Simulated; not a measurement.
## Relaxing lead (diamond)

The calculation used DFT, PBE, plane waves (420 eV) with PAW, scalar-relativistic.

k-point mesh 8×8×8, Fermi-Dirac smearing 0.1 eV, no spin polarisation. Cell and atoms relax.

Starting structure:

```yaml
crystal:
  lattice:
    - [0.00000, 3.44673, 3.44673]
    - [3.44673, 0.00000, 3.44673]
    - [3.44673, 3.44673, 0.00000]
  atoms:
    - { symbol: Pb, position: [0.12500, 0.12500, 0.12500] }
    - { symbol: Pb, position: [0.87500, 0.87500, 0.87500] }
```

Task: What cell does the relaxation end in?

Result: Fd-3m with a = 7.062 Å; 44.03 Å³ per atom against 40.95 at the start (7.5 %).

Task: How much energy does the relaxation gain?

Result: 18.9 meV per atom.

Path of the relaxation (the plane waves are chosen anew near the end, which can shift the energy a little):

```csv
step,E − E(final) (meV/atom),V (Å³/atom),P (GPa),max force (eV/Å)
0,18.91,40.947,2.14,0.000
1,0.54,44.350,-0.21,0.000
2,0.28,44.029,-0.03,0.000
3,0.00,44.029,-0.03,0.000
```

Time and hardware: the PBE relaxation behind this (2 atoms in its input) took 11 s (wall time) on one thread (processor not recorded). The program was a development build.
